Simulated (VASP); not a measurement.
# VASP 6.6.1 run: BaF2

INCAR

```
LREAL = .FALSE.
PREC = Single
IBRION = -1
ISIF = 2
NSW = 0
NELM = 94
LCHARG = .FALSE.
EDIFF = 1E-7
LASPH = .FALSE.
ISMEAR = -1
ENCUT = 520
LWAVE = .FALSE.
GGA = PE
SIGMA = 0.02
NBANDS = 19
```

KPOINTS

```
KPOINTS created by Atomic Simulation Environment
0
Gamma
8 8 8
0 0 0
```

POSCAR

```
Ba F
 1.0000000000000000
    -0.1032387924000000    2.9939249796000000    2.9939249796000000
     2.9939249796000000   -0.1032387924000000    2.9939249796000000
     2.9939249796000000    2.9939249796000000   -0.1032387924000000
 Ba  F
   1   2
Cartesian
  0.0000000000000000 -0.0000000000000000 -0.0000000000000000
  1.5013484315669303  1.5013484315669303  1.5013484315669305
  4.3832627352330702  4.3832627352330702  4.3832627352330693
```

The recommended PBE PAW datasets give the neutral cell 24 valence electrons.

Command

```
mpirun -np 1 vasp_std
```

OSZICAR

```
N       E                     dE             d eps       ncg     rms          rms(c)
DAV:   1     0.145387004852E+03    0.14539E+03   -0.13163E+04  2470   0.119E+03
DAV:   2    -0.114282844899E+02   -0.15682E+03   -0.15133E+03  3061   0.264E+02
DAV:   3    -0.186416504701E+02   -0.72134E+01   -0.71816E+01  3069   0.569E+01
DAV:   4    -0.187530921155E+02   -0.11144E+00   -0.11131E+00  2956   0.705E+00
DAV:   5    -0.187560561968E+02   -0.29641E-02   -0.29637E-02  2939   0.901E-01    0.887E+00
DAV:   6    -0.169793011738E+02    0.17768E+01   -0.72503E+00  2575   0.220E+01    0.456E+00
DAV:   7    -0.169824499708E+02   -0.31488E-02   -0.33286E-01  2713   0.426E+00    0.239E+00
DAV:   8    -0.170007429661E+02   -0.18293E-01   -0.65311E-02  2500   0.265E+00    0.349E-01
DAV:   9    -0.170059254287E+02   -0.51825E-02   -0.15102E-02  2655   0.870E-01    0.134E-01
DAV:  10    -0.170087022194E+02   -0.27768E-02   -0.34209E-03  2583   0.399E-01    0.545E-02
DAV:  11    -0.170087023585E+02   -0.13910E-06   -0.52750E-04  2875   0.175E-01    0.355E-02
DAV:  12    -0.170086974761E+02    0.48824E-05   -0.12500E-04  2551   0.787E-02    0.262E-03
DAV:  13    -0.170086981598E+02   -0.68369E-06   -0.22298E-06  2863   0.123E-02    0.144E-03
DAV:  14    -0.170086985281E+02   -0.36834E-06   -0.16780E-07  2491   0.299E-03    0.796E-04
DAV:  15    -0.170086986688E+02   -0.14064E-06   -0.12991E-07  2182   0.261E-03    0.501E-04
DAV:  16    -0.170086986545E+02    0.14314E-07   -0.13546E-08  1519   0.855E-04
   1 F= -.17008699E+02 E0= -.17008699E+02  d E =-.585793E-11
```

From OUTCAR

```
k-points           NKPTS =     65   k-points in BZ     NKDIM =     65   number of bands    NBANDS=     19

   NELECT =      24.0000    total number of electrons

   dimension x,y,z NGX =    32 NGY =   32 NGZ =   32
   dimension x,y,z NGXF=    32 NGYF=   32 NGZF=   32

  energy-cutoff  :      520.00
  volume of cell :       56.45
      direct lattice vectors                 reciprocal lattice vectors
    -0.103238792  2.993924980  2.993924980    -0.158605778  0.164270270  0.164270270
     2.993924980 -0.103238792  2.993924980     0.164270270 -0.158605778  0.164270270
     2.993924980  2.993924980 -0.103238792     0.164270270  0.164270270 -0.158605778

 k-points in reciprocal lattice and weights: KPOINTS created by Atomic Simulation Env
   0.00000000  0.00000000  0.00000000       0.002
   0.12500000 -0.00000000 -0.00000000       0.012
   0.25000000 -0.00000000 -0.00000000       0.012
   0.37500000  0.00000000 -0.00000000       0.012
   0.50000000 -0.00000000 -0.00000000       0.006
   0.12500000  0.12500000  0.00000000       0.012
   0.25000000  0.12500000 -0.00000000       0.023
   0.37500000  0.12500000  0.00000000       0.023
   ...

 E-fermi :  -1.3574

 k-point     1 :       0.0000    0.0000    0.0000
  band No.  band energies     occupation
      1     -24.8339      2.00000
      2     -20.8559      2.00000
      3     -20.7230      2.00000
      4      -9.5825      2.00000
      5      -9.5825      2.00000
      6      -9.5551      2.00000
      7      -3.5291      2.00000
      8      -3.5291      2.00000
      9      -3.4333      2.00000
     10      -1.9737      2.00000
     11      -1.9217      2.00000
     12      -1.9217      2.00000
     13       5.1609      0.00000
     14       7.5087      0.00000
     15       7.5087      0.00000
     16       9.8687      0.00000
     17       9.8687      0.00000
     18      10.1779      0.00000
     19      13.6453      0.00000

 k-point     2 :       0.1250   -0.0000   -0.0000
  band No.  band energies     occupation
      1     -24.7961      2.00000
      2     -20.8756      2.00000
      3     -20.7694      2.00000
      4      -9.6113      2.00000
      5      -9.6088      2.00000
      6      -9.5876      2.00000
      7      -3.4478      2.00000
      8      -3.3862      2.00000
      9      -3.3269      2.00000
     10      -2.0496      2.00000
     11      -1.9770      2.00000
     12      -1.9522      2.00000
     13       5.5196      0.00000
     14       7.4494      0.00000
     15       7.5567      0.00000
     16       9.6813      0.00000
     17       9.8667      0.00000
     18      10.1746      0.00000
     19      13.0806      0.00000

 k-point     3 :       0.2500   -0.0000   -0.0000
  band No.  band energies     occupation
      1     -24.7004      2.00000
      2     -20.9594      2.00000
      3     -20.8497      2.00000
      4      -9.6719      2.00000
      5      -9.6704      2.00000
      6      -9.6623      2.00000
      7      -3.2531      2.00000
      8      -3.2425      2.00000
      9      -2.8834      2.00000
     10      -2.2925      2.00000
     11      -2.0215      2.00000
     12      -1.9920      2.00000
     13       6.3373      0.00000
     14       7.3333      0.00000
     15       7.6779      0.00000
     16       9.2363      0.00000
     17       9.8671      0.00000
     18      10.2085      0.00000
     19      12.1565      0.00000

 ...

  Total        2.2268039      2.2268039      2.2268039      0.3091895      0.3091895      0.3091895
  in kB       63.2042745     63.2042745     63.2042745      8.7758513      8.7758513      8.7758513
  external PRESSURE =      63.2042745 kB  Pullay stress =       0.0000000 kB

 POSITION                                       TOTAL-FORCE (eV/Angst)
 -----------------------------------------------------------------------------------
      0.00000      0.00000      0.00000         0.000000     -0.000000     -0.000000
      1.50135      1.50135      1.50135         0.007143      0.007143      0.007143
      4.38326      4.38326      4.38326        -0.007143     -0.007143     -0.007143
 -----------------------------------------------------------------------------------
    total drift:                                0.000000     -0.000000      0.000000

  FREE ENERGIE OF THE ION-ELECTRON SYSTEM (eV)
  ---------------------------------------------------
  free  energy   TOTEN  =       -17.0086986545 eV

  energy  without entropy=      -17.0086986545  energy(sigma->0) =      -17.00869865
```

It converged. Results: gap between bands v and c on the k mesh 6.97 eV; least direct gap on the k mesh 7.08 eV; pressure 6.3 GPa. Band v is the last that the valence electrons fill when counted band by band, and c is the next.

On sound settings PBE gives a gap of 6.98 eV on its mesh and a pressure of 6.3 GPa for the intended cell.

The run took about 48 s on one core of a shared host (Intel Xeon Platinum 8488C) and held 0.17 GiB at most.
